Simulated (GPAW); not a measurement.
Runs of GPAW 26.7.0 on CuO. The structure is hexagonal, space group P6_3/mmc (No. 194). Conventional cell: a = 3.180 Å, b = 3.180 Å, c = 4.431 Å, α = 90.00°, β = 90.00°, γ = 120.00°. Around Cu (site symmetry -3m) lie 6 O at 2.14 Å and 2 Cu at 2.22 Å. O (site symmetry -6m2) has 6 Cu at 2.14 Å as nearest neighbours. Measurements of this composition are mostly on another form, of space group No. 15.

```tsv
task	level	potentials or basis	U	k mesh	older calculator (legacy_gpaw)	band path	band points	eigensolver	gap on the mesh (eV)	pressure (GPa)
single point	optB88-vdW	GPAW PAW data sets (gpaw-data 1.2.1), pw	-	8 × 8 × 5	yes	-	-	-	none	-
band structure	PBEsol+U	PAW data sets generated in the run's folder for this functional, pw	Cu d U = 4 eV	7 × 7 × 5	-	GMKGALHA,LM,KH	100	-	-	(c)
single point	vdW-DF-cx	GPAW PAW data sets (gpaw-data 1.2.1), pw	-	8 × 8 × 5	-	-	-	-	none	-
single point	RPBE	the program's PAW data sets (release 1.2.1) made for this functional, pw	-	8 × 8 × 5	-	-	-	-	none	13.6
single point	BLYP	PAW data sets generated in the run's folder for this functional, pw	-	8 × 8 × 5	-	-	-	davidson	none	13.8
band structure	PBEsol+U	PAW data sets generated in the run's folder for this functional, pw	Cu d U = 5 eV	7 × 7 × 5	-	GMKGALHA,LM,KH	100	-	-	(b)
single point	PBE	GPAW PAW data sets (gpaw-data 1.2.1), pw	-	8 × 8 × 5	-	-	-	-	none	7.6
band structure	PBEsol+U	PAW data sets generated in the run's folder for this functional, pw	Cu d U = 1 eV	7 × 7 × 5	-	GMKGALHA,LM,KH	100	-	-	-1.4
band structure	PBEsol+U	PAW data sets generated in the run's folder for this functional, pw	Cu d U = 6 eV	7 × 7 × 5	-	GMKGALHA,LM,KH	100	-	-	-3.6
single point	PBE	GPAW PAW data sets (gpaw-data 1.2.1), pw	-	10 × 10 × 6	-	-	-	-	none	7.5
band structure	PBEsol	PAW data sets generated in the run's folder for this functional, pw	-	7 × 7 × 5	-	GMKGALHA,LM,KH	100	-	-	-0.9
single point	AM05	PAW data sets generated in the run's folder for this functional, pw	-	8 × 8 × 5	-	-	-	-	none	(a)
```

Alike in all rows: no spin polarisation; cell as given; cutoff (eV) 800; smearing fermi-dirac 0.05 eV.

Problem. Fill in the values left out.

Solution. (a) -0.8; (b) -3.2; (c) -2.8.

Caveats: the run has no spin polarisation; semilocal functionals often make such compounds metallic where correlation or magnetic order opens a gap, which also shifts bond lengths (some runs); U without spin polarisation on a metal has little footing (some runs); the PAW data sets were made with another functional, which shifts forces and pressure a little (some runs).

A k mesh can miss the band edges.

A gap of «none» marks a metal or a gap under the smearing width.

Not every run made on this cell is shown here.

Time and hardware: 12 timed runs behind this (inputs of 4 atoms) took 47 s to 2.5 min of wall time each (median 91 s), on one thread of Arm Neoverse V1 or Arm Neoverse V2. Among them: optB88-vdW single point, 47 s; BLYP single point, 50 s; RPBE single point, 59 s; AM05 single point, 62 s; PBEsol band structure, 2.4 min; PBEsol+U band structure (4 runs), 2.4 to 2.5 min each. Each time covers all that its run computed. The hosts were shared, so the times are rough.
